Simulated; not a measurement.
**Slab of diamond Sn (100), 4 layers**

The slab is cut from the diamond crystal, which needn't be the stable phase, as relaxed on PAW files (35.39 Å³/atom), with 16 Å of vacuum and a dipole correction:

```
Sn
1.0
     4.64316    0.00000    0.00000
     0.00000    4.64316    0.00000
     0.00000    0.00000   20.92480
Sn
4
Direct
  0.00000 0.25000 0.38232
  0.50000 0.25000 0.46077
  0.50000 0.75000 0.53923
  0.00000 0.75000 0.61768
```

Computed with an electronic-structure code; functional r²SCAN, scalar-relativistic. Settings: a Γ-centred 7×7×1 k mesh, Fermi–Dirac smearing of 0.02 eV, no spin polarisation. Methods: LAPW: all electrons, basis error target 1 meV/atom; PAW: frozen-core files, cutoff 500 eV.

The bulk energy comes from a cell in the slab's orientation on a 7×7×5 mesh. The surface energy is (E(slab) − N·E(bulk))/2A at zero smearing, the mean of both faces; thin slabs carry quantum-size effects.

Spin–orbit coupling is left out, which matters for the heavy atoms. The PAW files were made under PBE. Real surfaces of this kind reconstruct, which a 1×1 cell forbids.

Question: As cut, the LAPW slab lies 2.652 eV above 4 atoms of bulk. What surface energy is that?

Answer: Over two faces of 21.56 Å² it is 61.5 meV/Å², and times 16.02 J/m² per eV/Å² that gives γ = 0.985 J/m².

Question: What do relaxation and the other method give, and what work function comes out?

Answer: 

```tsv
method	γ as cut (J/m²)	γ relaxed (J/m²)	Φ as cut (eV)	Φ relaxed (eV)
LAPW	0.985	0.983	4.68	4.67
PAW	0.986	0.984	4.68	4.67
```

Question: How do the spacings between the planes relax?

Answer: From the bottom face up: d12 -0.5 % of 1.642 Å, d23 +3.6 % of 1.642 Å, d34 -0.5 % of 1.642 Å.

Question: What changes if the vacuum is set to 11 Å?

Answer: LAPW then gives: no gap, work function 4.67 eV; PAW: no gap, work function 4.67 eV. The program warns that the vacuum is too thin.

Question: What changes if the images along the normal are cut off in place of the dipole correction?

Answer: LAPW then gives: no gap, work function 4.67 eV; PAW: no gap, work function 4.67 eV.

Question: A 3d core hole is made on one atom of each kind in every 1×1 cell (PAW hole dataset, neutral cell, valence without spin). What does it cost by layer?

Answer: layer 1 487.75 eV, layer 2 487.84 eV. Shifts between layers mean more than the absolute values, and a whole layer of holes screens otherwise than one hole.

Run times: 11 timed runs behind this (inputs of 4 atoms) needed 14 s to 5 min of wall time each (median 1.9 min), on one thread of Intel Xeon Platinum 8488C (Sapphire Rapids). Launch command: `dft run input.yaml --threads 1 --pin off --max-ram 3584MiB --backend cpu --events-out ev --progress --plain --runs-dir out`. The hosts were shared, and the program was a development build.
